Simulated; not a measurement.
All numbers below come from an electronic-structure code, DFT PBE, scalar-relativistic, plane waves, PAW. Settings: cutoff 420 eV, Γ-centred meshes spaced at most about 0.3 Å⁻¹, and about 0.25 Å⁻¹ or finer for metals (2π included), Gaussian smearing. Spin is collinear.

Temperature and zero-point effects are left out.

Two relaxed structures of CsVCoN₃:

A. (parallel moments up to 1.9 μB)

```xyz
6
Lattice="3.8891 0.0000 0.0000 0.0000 3.8891 0.0000 0.0000 0.0000 7.5382" Properties=species:S:1:pos:R:3 pbc="T T T"
Cs    1.9445    1.9445    3.7691
V     1.9445    1.9445    0.0000
Co    0.0000    0.0000    0.0000
N     1.9445    0.0000    0.0000
N     0.0000    1.9445    0.0000
N     0.0000    0.0000    3.7691
```

B. (parallel moments up to 1.1 μB)

```xyz
6
Lattice="3.7636 0.0000 0.0000 0.0000 3.7636 0.0000 0.0000 0.0000 7.2646" Properties=species:S:1:pos:R:3 pbc="T T T"
Cs    1.8818    1.8818    5.8926
V     0.0000    0.0000    1.6801
Co    1.8818    1.8818    2.3720
N     0.0000    0.0000    0.0524
N     1.8818    0.0000    2.3655
N     0.0000    1.8818    2.3655
```

Task: Which is lower in energy, and by how much?

Result: B is lower, by 0.87 eV/atom. A has space group P4/mmm (No. 123), 19.0 Å³/atom and no gap on its mesh; B has space group P4mm (No. 99), 17.2 Å³/atom and no gap. Counting N atoms around Co, Cs and V (those within 1.25 times the shortest such distance or 1.15 times the sum of covalent radii; a plus sign parts nearer from farther groups), A has Cs 4, V 4, Co 4 and B has Cs 4, V 1+4, Co 4. The denser one is the lower, and pressure would at first widen the difference. In A, Cs has 4 N at 2.75 Å and 2 V at 3.77 Å; V has 4 N at 1.94 Å, 4 Co at 2.75 Å and 2 Cs at 3.77 Å; around Co lie 4 N at 1.94 Å and 4 V at 2.75 Å; N on a site of symmetry mmm has 2 Co at 1.94 Å and 2 V at 1.94 Å; 1 more site not described. In B, around Cs lie 4 N at 3.02 Å, 1 Co at 3.52 Å, 1 Co at 3.74 Å, 4 Cs at 3.76 Å, 4 N at 4.00 Å, 4 V at 4.05 Å and 4 N at 4.18 Å; around V lie 1 N at 1.63 Å, 4 N at 2.00 Å, 4 Co at 2.75 Å, 4 V at 3.76 Å and 4 Cs at 4.05 Å; Co is surrounded by 4 N at 1.88 Å, 4 V at 2.75 Å, 1 Cs at 3.52 Å, 4 N at 3.53 Å, 1 Cs at 3.74 Å and 4 Co at 3.76 Å; N on a site of symmetry 4mm is surrounded by 1 V at 1.63 Å, 4 N at 2.98 Å and 4 Cs at 3.02 Å; 1 more site not described. Both come from invented guesses.

The magnetic state reached may not be the lowest. Cells relaxed within their symmetry can be saddle points. Some candidate types were left out of the draw beforehand, so a known form may be missing.
